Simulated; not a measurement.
A plane-wave DFT run (scalar-relativistic PAW potentials unless the input names others): input and command.

```yaml
crystal:
  lattice:
    - [4.8081661848, 0.0, 0.0]
    - [0.0, 4.8081661848, 0.0]
    - [0.0, 0.0, 3.1549278178]
  atoms:
    - { symbol: Se, position: [0.5, 0.5, 0.5] }
    - { symbol: Se, position: [0.0, 0.0, 0.0] }
    - { symbol: O, position: [0.1972007975, 0.8027992025, 0.5] }
    - { symbol: O, position: [0.6972007975, 0.6972007975, 0.0] }
    - { symbol: O, position: [0.8027992025, 0.1972007975, 0.5] }
    - { symbol: O, position: [0.3027992025, 0.3027992025, 0.0] }
basis:
  ecutwfc: 420
kpoints:
  mp_grid: { grid: [8, 8, 12] }
hamiltonian:
  xc: pbe
scf:
  occupations: { method: gaussian, width: 0.01 }
  max_iter: 80
output:
  forces: true
  eigenvalues: true
  stress: true
total_charge: -6
```

```bash
dft run input.yaml --threads 1 --pin off --max-ram 2560MiB --backend cpu --events-out ev --progress --plain --runs-dir out
```

Abridged log:
```
Pseudopotentials: kind: paw
Pseudopotential: Se, paw, valence charge 16, recommended cutoff 420 eV (normal)
Pseudopotential: O, paw, valence charge 6, recommended cutoff 420 eV (normal)
Functional definition: PBE
Crystal: 6 atoms, lattice volume = 72.937 Å³
Basis set: ecut = 420 eV, 1431 PW (Γ), exchange–correlation on 72×72×48 points (8 copies of the dense FFT grid, shifted against one another)
Bands: 38, of which v1, the nominal top of the filled ones, is band 31 counted from 1 (30 counted from 0)
Symmetry: 16 space group operations
Space group: P42/mnm (ITA 136), of the structure as read, at distance tolerance 4.2e-5 Å
k-points: 105 of 768
Initial density: superposition of atomic densities (neutral atoms scaled as one to the charged cell's electrons: chi_scale 0, normalization atom), corrected by the library's trained network
Initial wavefunctions: pseudopotential atomic-orbital guess
Functional: x = pbe(κ = 0.804, μ = 0.21951497), c = pbe(β = 0.06672455)
SCF iter   1: F=—  HF=-13153.871565 eV  |F-HF|=—  |Δ(HF+E_count)|=         —  Δρ=2.95e-1  dr2=4.70e1  ethr=1.77e-3  ⟨swp⟩=6.1  Hψ=15759  notcnv=0
SCF iter   2: F=—  HF=-13129.620676 eV  |F-HF|=—  |Δ(HF+E_count)|=    2.43e1  Δρ=7.24e-2  dr2=1.79e0  ethr=1.77e-3  ⟨swp⟩=4.0  Hψ=12690  notcnv=0  defer=288
SCF iter   3: F=—  HF=-13129.133362 eV  |F-HF|=—  |Δ(HF+E_count)|=   4.87e-1  Δρ=1.48e-2  dr2=1.51e-1  ethr=1.77e-3  ⟨swp⟩=3.1  Hψ=11702  notcnv=0  defer=280
SCF iter   4: F=—  HF=-13128.862649 eV  |F-HF|=—  |Δ(HF+E_count)|=   2.71e-1  Δρ=4.73e-3  dr2=1.01e-2  ethr=2.44e-4  ⟨swp⟩=3.0  Hψ=8220  notcnv=0  defer=274
SCF iter   5: F=—  HF=-13128.863598 eV  |F-HF|=—  |Δ(HF+E_count)|=   9.49e-4  Δρ=1.17e-3  dr2=5.67e-4  ethr=1.63e-5  ⟨swp⟩=3.2  Hψ=7742  notcnv=0  defer=274
SCF iter   6: F=—  HF=-13128.863618 eV  |F-HF|=—  |Δ(HF+E_count)|=   2.00e-5  Δρ=4.91e-4  dr2=1.36e-4  ethr=9.14e-7  ⟨swp⟩=2.0  Hψ=7432  notcnv=0  defer=274
SCF iter   7: F=—  HF=-13128.863606 eV  |F-HF|=—  |Δ(HF+E_count)|=   1.23e-5  Δρ=2.25e-4  dr2=3.62e-5  ethr=2.20e-7  ⟨swp⟩=2.4  Hψ=5544  notcnv=0  defer=274
SCF iter   8: F=—  HF=-13128.863608 eV  |F-HF|=—  |Δ(HF+E_count)|=   2.19e-6  Δρ=6.90e-5  dr2=3.65e-6  ethr=5.84e-8  ⟨swp⟩=2.1  Hψ=5102  notcnv=0  defer=274
SCF iter   9: F=-13128.863607 eV  HF=-13128.863607 eV  |F-HF|=4.39e-8  |Δ(HF+E_count)|=   1.01e-6  Δρ=1.14e-5  dr2=8.51e-8  ethr=1.61e-10  ⟨swp⟩=8.7  Hψ=21295  notcnv=0
SCF 1 converged in 9 iterations: F = -13128.863607 eV  dr2 = 8.51e-8
SCF converged after 9 iterations
Free energy (F): -13128.863607 eV
Harris-Foulkes:  -13128.863607 eV  (|F-HF|=4.39e-8)
Internal energy: -13128.863348 eV  (E = F + TS)
E sigma→0 (E₀):  -13128.863478 eV
Entropy (-TS):   -0.000258 eV (-0.043 meV/atom)
Fermi energy:    13.776389 eV
--- Forces (eV/Å), atoms counted from 1 ---
  atom   1  Se     0.00000000     0.00000000     0.00000000
  atom   2  Se     0.00000000     0.00000000     0.00000000
  atom   3  O      1.00657792    -1.00657792     0.00000000
  atom   4  O      1.00657792     1.00657792     0.00000000
  atom   5  O     -1.00657792     1.00657792     0.00000000
  atom   6  O     -1.00657792    -1.00657792     0.00000000
--- Stress (GPa, compression-positive) ---
       71.886053       0.000000       0.000000
        0.000000      71.886053       0.000000
        0.000000       0.000000     102.215770
  P = ⅓ Tr σ = 81.9960 GPa (819.960 kbar)
```

What should be changed?

The fault is a net charge on a solid that should be neutral, 6 electrons a cell too many, offset by a uniform background, so that energy and pressure hang on that convention (total_charge: not typed → -6, the first being the value of the sound run). Setting it back cures it. The run converged all the same, with a total energy on another zero, pressure 82.00 GPa (with the neutralising background of the charged cell), largest force 1.424 eV/Å, no gap on the mesh, so convergence alone doesn't show that an input is right. A reference run on usual settings, whose relaxation ended at this geometry, converged, and the end of its own relaxation has pressure -0.01 GPa, largest force 0.007 eV/Å, no gap on the mesh.

The run took 9 s on 1 thread of Intel(R) Xeon(R) 6975P-C (Granite Rapids), on a shared host, peak memory 0.52 GiB.